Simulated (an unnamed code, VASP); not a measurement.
# Two plane-wave programs on TaSi5

```
Ta Si
1.0
     2.78076    0.00000    0.00000
    -1.39038    2.40821    0.00000
     0.00000    0.00000   13.91000
Ta Si
1 5
Direct
  0.00000 0.00000 0.00000
  0.66667 0.33333 0.84087
  0.00000 0.00000 0.67163
  0.66667 0.33333 0.50000
  0.00000 0.00000 0.32837
  0.66667 0.33333 0.15913
```

Change from the starting cell: species swapped into the Mg5Cd type (P-6m2, No. 187).

Alike in both runs: task relaxation of cell and atoms; functional PBE; k mesh 6 × 6 × 2; occupations gaussian, width 0.1 eV; no spin polarisation.

```csv
,VASP,unnamed code
version,VASP 6.6.1,unnamed code
potentials or method,"VASP PAW PBE potentials, release 64 (Ta_pv, Si)","scalar-relativistic, plane waves, PAW"
plane-wave cutoff (eV),600,420
valence electrons in the cell,31,33
```

|  | VASP | unnamed code | unnamed code less VASP |
| --- | --- | --- | --- |
| gap on the k mesh at the Fermi level, each at its own relaxed structure (eV) | none | none | - |
| relaxed volume (Å³/atom) | 16.66 | 15.34 | -1.322 |
| relaxed cell length with the largest relative difference (Å) | 9.334 | 12.283 | +2.9489 |
| energy change over the relaxation (meV/atom) | -217 | -111 | +105.9 |

A gap of «none» marks a metal or a gap that the smearing closes. One of these differences is far larger than is usual between the two programs; its cause wasn't traced. The two sets of potentials don't hold the same shells in valence.

Caveats: the k mesh is coarse (spacing up to 0.43 Å⁻¹), so the values aren't converged. Spin-orbit coupling is left out, which matters for the levels of Ta.

Time and hardware:

- unnamed code: 29 s of wall time on 1 thread of an Arm Neoverse V1, started by `dft run input.yaml --threads 1 --pin off --max-ram 2560MiB --backend cpu --events-out ev --progress --plain --runs-dir out`.

Each time is that of a single run on a shared host, so it is rough. The unnamed code's time covers its whole relaxation, of 9 steps. The unnamed code was a development build.
